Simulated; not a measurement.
GaBAs2 as one 8-atom ordering (Pmn2_1) on the zincblende lattice, relaxed with r2SCAN. It is orthorhombic, Pmn2_1 (No. 31); conventional cell a = 3.668 Å, b = 7.447 Å, c = 5.218 Å, 17.82 Å³ an atom. Around B lie 4 As at 2.08–2.18 Å; around As lie 3 B at 2.10–2.18 Å and 1 Ga at 2.45 Å; around Ga lie 4 As at 2.38–2.45 Å; around As lie 1 B at 2.08 Å and 3 Ga at 2.38–2.43 Å.

```
B As Ga
1.0
     3.66763    0.00000    0.00000
     0.00000    7.44748    0.00000
     0.00000    0.00000    5.21847
B As Ga
2 4 2
Direct
  0.00000 0.60646 0.00747
  0.50000 0.39354 0.50747
  0.50000 0.59994 0.78229
  0.00000 0.40006 0.28229
  0.50000 0.15298 0.71018
  0.00000 0.84702 0.21018
  0.00000 0.13800 0.00006
  0.50000 0.86200 0.50006
```

The questions ask for values computed with an electronic-structure code on this geometry. No magnetic order and no zero-point or thermal motion; the cell was built from a prototype and may be hypothetical.

Question: What gap does r2SCAN give, and where are the band edges?

Answer: With r2SCAN the valence top lies at Γ and the conduction bottom at Γ–Z (0.26 of the way from Γ), 0.69 eV higher; the smallest vertical gap, at Γ, is 0.73 eV.

Question: How does the gap change from r2SCAN to PBE (8×4×6)?

Answer: The PBE gap is indirect, 0.44 eV (Γ to Γ–Z (0.30 of the way from Γ)), below the direct gap of 0.47 eV at Γ. The gap differs by -0.25 eV from r2SCAN's.

Question: What does PBE+SOC give for the gap (8×4×6 mesh)?

Answer: With PBE+SOC the valence top lies at Γ and the conduction bottom at Γ–Z (0.26 of the way from Γ), 0.42 eV higher; the smallest vertical gap, at Γ, is 0.44 eV. Spin-orbit coupling itself accounts for -0.03 eV. The gap differs by -0.27 eV from r2SCAN's.

Question: What does HSE06 give for the gap (4×2×4 mesh)?

Answer: With HSE06 the valence top lies at Γ and the conduction bottom at Γ–Z (0.26 of the way from Γ), 1.09 eV higher; the smallest vertical gap, at Γ, is 1.12 eV. The gap differs by +0.40 eV from r2SCAN's.

Question: How does the gap change from r2SCAN to PBE0 (4×2×4)?

Answer: The PBE0 gap is indirect, 1.76 eV (Γ to Γ–Z (0.26 of the way from Γ)), below the direct gap of 1.79 eV at Γ. The gap differs by +1.07 eV from r2SCAN's.

Question: Roughly how does the cost of the PBE0 run (4×2×4) compare with r2SCAN's (8×4×6)?

Answer: About 4 times as much (8 core-minutes against 2.1 core-minutes, on 4 threads of Arm Neoverse V2, on a shared host).

Only the levels marked +SOC include spin-orbit coupling.

Where an edge lies off the special points, it is a point of the mesh or the k point where a search put PBE's edge or least direct gap, reused for the other functionals, whose own edges may lie a little apart; PBE's own value is read along its path and can be a few hundredths of an eV high.

The meshes of the hybrids are coarse, so their gaps aren't converged to the digits shown.
